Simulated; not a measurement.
Trial structures of SnH: starts and ends

Level of theory: DFT PBE, scalar-relativistic, plane waves, PAW. All cells share a 420 eV cutoff and Γ-centred k meshes spaced about 0.3 Å⁻¹ or finer (0.25 for metals, 2π included). No spin polarisation in the final relaxations.

Each guess was relaxed in cell and atoms at zero pressure, within the symmetry of its start. Temperature and zero-point effects are left out. Coordination counts H atoms around Sn (those within 1.25 times the shortest such distance or 1.15 times the sum of covalent radii).

| guess | made from | start group | V start (Å³/atom) | end group | V end (Å³/atom) | coordination at the end | gap on mesh (eV) | E over the lowest end (meV/atom) |
| --- | --- | --- | --- | --- | --- | --- | --- | --- |
| 1 | a cell proposed by chemical analogy | P-3m1 | 22.0 | P-3m1 | 27.6 | Sn 1 | 0.14 | 0 |
| 2 | a cell proposed by chemical analogy | P6_3mc | 22.9 | ? | ? | ? | ? | ? |
| 3 | a cell proposed by chemical analogy | R-3 | 20.7 | R-3 | 24.5 | Sn 1 | 1.35 | 158 |
| 4 | random cell | P4/mmm | 18.5 | P4/mmm | 18.5 | Sn 2 | 0 | 107 |

Guess 2 as it starts:

```cif
data_structure
_symmetry_space_group_name_H-M 'P6_3mc'
_symmetry_Int_Tables_number 186
_cell_length_a 4.6000
_cell_length_b 4.6000
_cell_length_c 10.0000
_cell_angle_alpha 90.000
_cell_angle_beta 90.000
_cell_angle_gamma 120.000
_cell_volume 183.25
loop_
_atom_site_label
_atom_site_type_symbol
_atom_site_symmetry_multiplicity
_atom_site_Wyckoff_symbol
_atom_site_fract_x
_atom_site_fract_y
_atom_site_fract_z
_atom_site_occupancy
Sn1 Sn 2 a 0.00000 0.00000 0.45100 1
Sn2 Sn 2 b 0.33333 0.66667 0.04900 1
H1 H 2 a 0.00000 0.00000 0.27800 1
H2 H 2 b 0.33333 0.66667 0.22200 1
```

Task: Predict the end of this guess and its energy over the lowest end.

Result: It ends in space group P6_3mc (No. 186), with a = 4.726 Å, c = 11.373 Å, 27.5 Å³/atom and a gap of 0.18 eV; its coordination is Sn 1. It lies 0 meV/atom over the lowest end, within the noise of guess 1 and below guess 4. Counting H atoms around Sn, this end and the lowest (guess 1) both have Sn 1.

```yaml
crystal:
  lattice:
    - [4.72578, 0.00000, 0.00000]
    - [-2.36289, 4.09265, 0.00000]
    - [0.00000, 0.00000, 11.37346]
  atoms:
    - { symbol: Sn, position: [0.00000, 0.00000, 0.46429] }
    - { symbol: Sn, position: [0.33333, 0.66667, 0.03572] }
    - { symbol: Sn, position: [0.66667, 0.33333, 0.53572] }
    - { symbol: Sn, position: [0.00000, 0.00000, 0.96429] }
    - { symbol: H, position: [0.00000, 0.00000, 0.31148] }
    - { symbol: H, position: [0.33333, 0.66667, 0.18851] }
    - { symbol: H, position: [0.66667, 0.33333, 0.68851] }
    - { symbol: H, position: [0.00000, 0.00000, 0.81148] }
```

Formation energies are uncorrected and refer to the elements' standard structures at the same level (H₂ as a molecule). The references include grey tin.

Task: Is the lowest end bound against the elements?

Result: No: its formation energy is +0.202 eV/atom. A positive value: parting into the elements would lower its energy.

The k mesh leaves some 4 meV/atom of noise in the energy of each metallic cell. Weakly bound directions are ill-defined at this level, which has no dispersion term (P-3m1, P6_3mc, R-3), and this can change margins and order among such cells. Kohn–Sham gaps at this level usually fall short of measured ones. A magnetic state wasn't ruled out in cells without spin, among them P4/mmm. With hydrogen, zero-point motion can shift formation energies by some tens of meV/atom. With atoms moved at random, P-3m1 and P6_3mc came back. Without a clear test, and held by symmetry: P4/mmm and R-3. A lower structure may well exist outside this small set. Some structure types and database cells were kept out of the candidates from the start, so a known form may be missing.

Timing: 8 of the runs behind this (PBE cell relaxation; inputs of 2 to 16 atoms) took 7.9 s to 11 min of wall time each (median 34 s), on one thread of Intel Xeon Platinum 8259CL (Skylake/Cascade Lake). Launch command: `dft run input.yaml --threads 1 --pin off --max-ram 2560MiB --backend cpu --events-out ev --progress --plain --runs-dir out`. The hosts were shared, so the times are rough. The program was a development build.
